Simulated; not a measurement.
KF built on the zincblende prototype at its r2SCAN geometry, run in a PAW code at 2 levels of theory. The cell comes from a prototype generator: it can be a known phase or a hypothetical one. Spin polarisation is off.

The LDA input:
```yaml
crystal:
  lattice:
    - [0.0, 2.9354012355, 2.9354012355]
    - [2.9354012355, 0.0, 2.9354012355]
    - [2.9354012355, 2.9354012355, 0.0]
  atoms:
    - { symbol: K, position: [0.0, 0.0, 0.0] }
    - { symbol: F, position: [0.25, 0.25, 0.25] }
kpoints:
  mp_grid: { grid: [8, 8, 8] }
  band_path:
    path:
      - [0.0, 0.0, 0.0]
      - [-0.5, -0.5, 0.0]
      - [-0.375, -0.375, 0.25]
      - [-0.375, 0.0, 0.375]
      - [0.0, 0.0, 0.5]
      - [-0.5, -0.25, 0.25]
      - [0.25, -0.5, -0.25]
    npoints: 1
hamiltonian:
  xc: lda
scf:
  occupations: { method: fixed }
  n_extra_bands: 4
output:
  forces: true
  stress: true
  eigenvalues: true
```

Main results, then, where recorded, the levels near the gap in eV from the Fermi energy (columns number the bands from 0), one row a point of the path (Γ, X, U, K, L, W, W):
```
Crystal: 2 atoms, lattice volume = 50.586 Å³
Symmetry: 24 space group operations
Space group: F-43m (ITA 216)
```
```
Basis set: ecut = 420 eV, 965 PW (Γ)
k-points: 29 of 512 (time reversal used)
SCF converged after 6 iterations
Free energy (F): -2292.456021 eV
Fermi energy:    -0.851586 eV
--- Stress (GPa, compression-positive) ---
       -2.066372       0.000000       0.000000
        0.000000      -2.066372       0.000000
        0.000000       0.000000      -2.066372
  P = ⅓ Tr σ = -2.0664 GPa (-20.664 kbar)
```
```tsv
band_4	band_5	band_6	band_7	band_8	band_9	band_10
-9.350	-0.224	-0.224	-0.224	4.935	11.666	11.666
-9.370	-0.481	-0.002	-0.002	8.071	8.182	12.173
-9.321	-0.357	-0.078	-0.039	8.000	8.560	11.564
-9.321	-0.357	-0.078	-0.039	8.000	8.560	11.564
-9.402	-0.286	-0.127	-0.127	7.809	8.984	10.771
-9.297	-0.281	-0.181	0.000	8.099	8.452	11.325
-9.297	-0.281	-0.181	0.000	8.099	8.452	11.325
```

The LDA gap is indirect, 4.93 eV (W to Γ), below the direct gap of 5.16 eV at Γ.

Question: Another run on the same cell gave
```
Basis set: ecut = 500 eV, 1243 PW (Γ)
k-points: 29 of 512 (time reversal used)
SCF converged after 6 iterations
Free energy (F): -2354.926153 eV
Fermi energy:    -0.914594 eV
--- Stress (GPa, compression-positive) ---
        0.026336       0.000000       0.000000
        0.000000       0.026336       0.000000
        0.000000       0.000000       0.026336
  P = ⅓ Tr σ = 0.0263 GPa (0.263 kbar)
```
```tsv
band_4	band_5	band_6	band_7	band_8	band_9	band_10
-9.772	-0.210	-0.210	-0.210	5.748	12.622	12.622
-9.796	-0.436	-0.002	-0.002	8.837	8.949	13.258
-9.751	-0.323	-0.071	-0.037	8.760	9.339	12.492
-9.751	-0.323	-0.071	-0.037	8.760	9.339	12.492
-9.820	-0.255	-0.119	-0.119	8.563	9.871	11.694
-9.730	-0.253	-0.167	0.000	8.865	9.223	12.296
-9.730	-0.253	-0.167	0.000	8.865	9.223	12.296
```
Which level of theory and mesh gave it?

Answer: It is r2SCAN, on 8×8×8; the blocks that differ from the first input, but for the band path:
```yaml
hamiltonian:
  xc: r2scan
```
With r2SCAN the valence top lies at W and the conduction bottom at Γ, 5.75 eV higher; the smallest vertical gap, at Γ, is 5.96 eV. The mean stress is close to zero (0.03 GPa).

Totals of different functionals can't be compared.

Cost: 5 timed runs behind this (inputs of 2 atoms) took 1.2 to 8.1 s of wall time each (median 3.1 s), on 2 threads of Arm Neoverse V1. Among them: LDA single point, 1.2 s; r2SCAN single point, 3.1 s; r2SCAN relaxation, 6.5 s. Launch command: `dft run input.yaml --threads 2 --pin off --max-ram 2211MiB --backend cpu --events-out ev --progress --plain --runs-dir out`. The times give a sense of scale, and aren't a controlled comparison. The hosts were shared, so the times are rough. The program was a development build.
